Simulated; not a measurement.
**Sb started on a Si site in zincblende SiC, 64 atoms, charge 0**

Computed with DFT, PBEsol, PAW, plane waves.

Command (of this form; memory limits and the device number are left out):

```sh
dft run in.yaml --threads 8 --pin off --runs-dir r --events-out ev --progress --plain --backend cuda
```

The input less its lattice and atoms (starting moments on atoms near the defect: 1 μB in all):

```yaml
crystal:
  symmetry: { detect: false }
kpoints:
  mp_grid: { grid: [1, 1, 1], shift: [0.25, 0.25, 0.25] }
hamiltonian:
  xc: pbesol
magnetization:
  spin_polarized: true
scf:
  occupations: { method: fermi_dirac, width: 0.01 }
relax:
  f_tol: 0.03
  max_steps: 80
  escape_saddle: false
  adjacent_minimum: "off"
output:
  forces: true
  eigenvalues: true
  populations: true
```

Start:

```xyz
64
Lattice="8.7137 0.0000 0.0000 0.0000 8.7137 0.0000 0.0000 0.0000 8.7137" Properties=species:S:1:pos:R:3 pbc="T T T"
Si    8.6961    8.7108    8.7134
Si    8.6953    0.0122    4.3681
Si    0.0196    4.3279    8.7117
Si    0.0250    4.3901    4.3375
Si    4.3201    0.0257    0.0065
Si    4.3511    0.0105    4.3641
Si    4.3884    4.3519    8.6857
Si    2.1915    2.1683    8.7064
Si    2.1603    2.1264    4.3763
Si    2.2084    6.5009    0.0426
Si    2.1875    6.5009    4.3713
Si    6.5403    2.1767    0.0372
Si    6.5258    2.1369    4.3395
Si    6.5502    6.5693    8.6908
Si    6.5313    6.5686    4.3611
Si    2.2156    0.0212    2.1400
Si    2.1767    8.7109    6.5111
Si    2.1819    4.3522    2.2065
Si    2.1668    4.3331    6.5228
Si    6.5394    0.0086    2.1738
Si    6.5761    0.0028    6.5292
Si    6.5405    4.3565    2.1988
Si    6.5333    4.3457    6.5299
Si    8.7097    2.1395    2.1996
Si    8.6985    2.1706    6.5578
Si    0.0146    6.5468    2.2004
Si    8.6848    6.5735    6.5378
Si    4.3654    2.1710    2.1744
Si    4.3843    2.1629    6.5640
Si    4.3028    6.5160    2.1371
Si    4.3516    6.5179    6.5240
Sb    4.3644    4.3576    4.3160
C     1.1077    1.1105    1.0698
C     1.0994    1.0734    5.4484
C     1.0934    5.4506    1.0781
C     1.0924    5.4581    5.4338
C     5.4494    1.1050    1.0753
C     5.4651    1.0655    5.4403
C     5.4309    5.4333    1.1100
C     5.4242    5.4504    5.4426
C     3.2535    3.2968    1.1142
C     3.2369    3.2900    5.4290
C     3.2594    7.6185    1.1106
C     3.2325    7.6390    5.4709
C     7.6240    3.2876    1.0807
C     7.6507    3.2970    5.4469
C     7.6546    7.6281    1.0726
C     7.6415    7.6284    5.4497
C     3.2923    1.1025    3.2656
C     3.3029    1.0740    7.6154
C     3.2740    5.4469    3.2513
C     3.2986    5.4073    7.6242
C     7.6152    1.1060    3.2331
C     7.6627    1.1189    7.6109
C     7.5944    5.4007    3.2642
C     7.6336    5.4280    7.6228
C     1.0875    3.2825    3.2577
C     1.0758    3.2491    7.6445
C     1.1104    7.6647    3.2717
C     1.1283    7.6729    7.6116
C     5.4514    3.2868    3.2613
C     5.4548    3.3042    7.6377
C     5.4495    7.6509    3.3284
C     5.4291    7.6122    7.6336
```

Steps:

| step | energy less the first (eV) | largest force component (eV/Å) |
| --- | --- | --- |
| start | 0.000 | 4.283 |
| 1 | -2.591 | 1.072 |
| 2 | -2.705 | 1.329 |
| 3 | -2.965 | 0.219 |
| 4 | -2.976 | 0.028 |

A structure on the way, about -2.71 eV from the start:

```
Si Sb C
1.0
     8.71371    0.00000    0.00000
     0.00000    8.71371    0.00000
     0.00000    0.00000    8.71371
Si Sb C
31 1 32
Direct
  0.99978 0.00040 0.00046
  0.00038 0.00065 0.50003
  0.00052 0.49962 0.00077
  0.00030 0.50019 0.50072
  0.49848 0.00050 0.00068
  0.49888 0.00044 0.50058
  0.49882 0.50014 0.00153
  0.24991 0.24948 0.00162
  0.24591 0.24522 0.49820
  0.25000 0.74952 0.00084
  0.24667 0.75218 0.50066
  0.75073 0.24972 0.00142
  0.75384 0.24601 0.50085
  0.75110 0.75056 0.00165
  0.75612 0.75563 0.50068
  0.24976 0.00003 0.24810
  0.25007 0.00036 0.74834
  0.24565 0.49778 0.24405
  0.24674 0.50005 0.75125
  0.75102 0.00044 0.24754
  0.75145 0.00095 0.74875
  0.75358 0.49960 0.24416
  0.75614 0.50084 0.75393
  0.00058 0.24962 0.24781
  0.99996 0.24981 0.74905
  0.99976 0.74980 0.24764
  0.00063 0.75024 0.74954
  0.49696 0.24503 0.24324
  0.49919 0.24688 0.75194
  0.49867 0.75252 0.24474
  0.49866 0.75536 0.75456
  0.50460 0.50325 0.50314
  0.12537 0.12471 0.12502
  0.12457 0.12400 0.62519
  0.12436 0.62488 0.12402
  0.12507 0.62472 0.62460
  0.62521 0.12362 0.12366
  0.62477 0.12478 0.62467
  0.62474 0.62473 0.12506
  0.64551 0.64722 0.64681
  0.37463 0.37470 0.12551
  0.36510 0.36650 0.62842
  0.37432 0.87575 0.12428
  0.37496 0.87468 0.62494
  0.87675 0.37444 0.12366
  0.87562 0.37540 0.62543
  0.87574 0.87526 0.12506
  0.87888 0.87821 0.62643
  0.37503 0.12500 0.37469
  0.37446 0.12402 0.87599
  0.36578 0.62808 0.36627
  0.37542 0.62463 0.87529
  0.87673 0.12391 0.37396
  0.87575 0.12557 0.87543
  0.87524 0.62452 0.37504
  0.87864 0.62647 0.87851
  0.12538 0.37467 0.37474
  0.12452 0.37433 0.87624
  0.12439 0.87563 0.37441
  0.12584 0.87546 0.87521
  0.63101 0.36314 0.36290
  0.62512 0.37528 0.87560
  0.62519 0.87526 0.37526
  0.62644 0.87818 0.87813
```

End:

```xyz
64
Lattice="8.7137 0.0000 0.0000 0.0000 8.7137 0.0000 0.0000 0.0000 8.7137" Properties=species:S:1:pos:R:3 pbc="T T T"
Si    8.7117    0.0035    0.0017
Si    8.7136    0.0052    4.3592
Si    8.7136    4.3608    0.0032
Si    8.7098    4.3616    4.3596
Si    4.3550    0.0054    0.0031
Si    4.3530    0.0046    4.3592
Si    4.3532    4.3614    0.0025
Si    2.1787    2.1679    0.0029
Si    2.1459    2.1347    4.3507
Si    2.1805    6.5347    0.0001
Si    2.1469    6.5670    4.3628
Si    6.5473    2.1689    0.0009
Si    6.5798    2.1349    4.3628
Si    6.5468    6.5357    0.0066
Si    6.5831    6.5721    4.3548
Si    2.1789    0.0049    2.1666
Si    2.1805    0.0017    6.5335
Si    2.1460    4.3525    2.1337
Si    2.1467    4.3648    6.5660
Si    6.5474    0.0026    2.1678
Si    6.5467    0.0089    6.5345
Si    6.5793    4.3650    2.1345
Si    6.5838    4.3569    6.5713
Si    8.7132    2.1683    2.1673
Si    8.7092    2.1708    6.5353
Si    8.7093    6.5362    2.1694
Si    0.0017    6.5366    6.5357
Si    4.3470    2.1369    2.1357
Si    4.3589    2.1359    6.5696
Si    4.3585    6.5696    2.1350
Si    4.3503    6.5717    6.5706
Sb    4.3561    4.3716    4.3684
C     1.0926    1.0903    1.0886
C     1.0802    1.0790    5.4531
C     1.0801    5.4547    1.0771
C     1.0928    5.4484    5.4464
C     5.4568    1.0792    1.0774
C     5.4490    1.0929    5.4471
C     5.4490    5.4489    1.0910
C     5.5588    5.5545    5.5532
C     3.2707    3.2694    1.0883
C     3.1733    3.1680    5.5400
C     3.2672    7.6404    1.0767
C     3.2721    7.6268    5.4462
C     7.6432    3.2649    1.0764
C     7.6282    3.2710    5.4469
C     7.6304    7.6280    1.0894
C     7.6451    7.6438    5.4535
C     3.2708    1.0903    3.2676
C     3.2670    1.0781    7.6390
C     3.1726    5.5421    3.1657
C     3.2723    5.4477    7.6250
C     7.6436    1.0780    3.2629
C     7.6304    1.0913    7.6264
C     7.6277    5.4482    3.2693
C     7.6455    5.4550    7.6425
C     1.0918    3.2694    3.2675
C     1.0808    3.2653    7.6377
C     1.0808    7.6394    3.2637
C     1.0939    7.6275    7.6257
C     5.5436    3.1719    3.1707
C     5.4506    3.2702    7.6249
C     5.4507    7.6267    3.2686
C     5.4570    7.6420    7.6403
```

Self-consistency was reached.

Time: 6.9 s of wall time on one NVIDIA GB300 with 8 processor threads, on a host shared with other runs; peak host memory 1.8 GiB.

(1) How much energy did the relaxation gain, and which atom moved most?

The moment started at 1 μB and ended at 1.0 μB; no other spin state is shown. The program warned that the state may not be the lowest. The one k point has no symmetry partners, which can distort the end along one axis.

Answers

(1) 2.98 eV in 4 steps, from a start with small random displacements; atom 40 (C) moved 0.20 Å, the median atom 0.04 Å (drift of the whole cell removed).
